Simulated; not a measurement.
Method: DFT PBE, scalar-relativistic, plane waves, PAW. All cells share a 420 eV cutoff and Γ-centred k meshes spaced at most about 0.3 Å⁻¹ (about 0.25 or finer for metals, 2π included). No spin polarisation.

All energies are static (0 K, no zero-point motion).

Compare these two cells of Bi2Pb3, each relaxed at this level.

A.

```cif
data_structure
_symmetry_space_group_name_H-M 'P4mm'
_symmetry_Int_Tables_number 99
_cell_length_a 5.0396
_cell_length_b 5.0396
_cell_length_c 7.7589
_cell_angle_alpha 90.000
_cell_angle_beta 90.000
_cell_angle_gamma 90.000
_cell_volume 197.06
loop_
_atom_site_label
_atom_site_type_symbol
_atom_site_symmetry_multiplicity
_atom_site_Wyckoff_symbol
_atom_site_fract_x
_atom_site_fract_y
_atom_site_fract_z
_atom_site_occupancy
Bi1 Bi 1 b 0.50000 0.50000 0.22098 1
Bi2 Bi 1 a 0.00000 0.00000 0.66158 1
Pb1 Pb 2 c 0.50000 0.00000 0.95977 1
Pb2 Pb 1 b 0.50000 0.50000 0.62246 1
```

B.

```cif
data_structure
_symmetry_space_group_name_H-M 'P-1'
_symmetry_Int_Tables_number 2
_cell_length_a 4.6263
_cell_length_b 5.0640
_cell_length_c 7.8266
_cell_angle_alpha 85.189
_cell_angle_beta 78.727
_cell_angle_gamma 89.904
_cell_volume 179.17
loop_
_atom_site_label
_atom_site_type_symbol
_atom_site_symmetry_multiplicity
_atom_site_Wyckoff_symbol
_atom_site_fract_x
_atom_site_fract_y
_atom_site_fract_z
_atom_site_occupancy
Bi1 Bi 2 i 0.89483 0.89345 0.32118 1
Pb1 Pb 2 i 0.60081 0.55585 0.70493 1
Pb2 Pb 1 d 0.50000 0.00000 0.00000 1
```

Question: Which would you expect to be lower, and how large is the difference?

Answer: B is lower, by 59 meV/atom. A has space group P4mm (No. 99), 39.4 Å³/atom and no gap on its mesh; B has space group P-1 (No. 2), 35.8 Å³/atom and no gap. Counting all near atoms (those within 1.25 times the shortest distance at each site; a plus sign parts nearer from farther groups; a slash parts the counts of unlike sites), A has Bi 5/8, Pb 1+8/10 and B has Bi 8, Pb 8. The denser one is the lower, and pressure would at first widen the difference. Even the lower one lies +0.07 eV/atom against the reference forms of the elements (uncorrected), so neither is stable at this level. In A, Bi on its first site is surrounded by 5 Pb at 3.11–3.23 Å; Bi on its second site is surrounded by 8 Pb at 3.42–3.58 Å; around Pb on a site of symmetry 2mm lie 4 Bi at 3.23–3.42 Å and 6 Pb at 3.56–3.63 Å; 1 more site not described. In B, Bi has 5 Pb at 3.25–3.39 Å, 1 Bi at 3.39 Å and 2 Pb at 3.61–3.63 Å; around Pb on a site of symmetry 1 lie 3 Bi at 3.25–3.37 Å, 3 Pb at 3.33–3.60 Å and 2 Bi at 3.61–3.63 Å; Pb on a site of symmetry -1 has 4 Pb at 3.33–3.46 Å and 4 Bi at 3.39 Å. Origin: A, invented; B, invented, then shaken at random and relaxed again.

Spin–orbit coupling, which can matter for Bi and Pb, is left out. Cells relaxed within their symmetry can be saddle points.
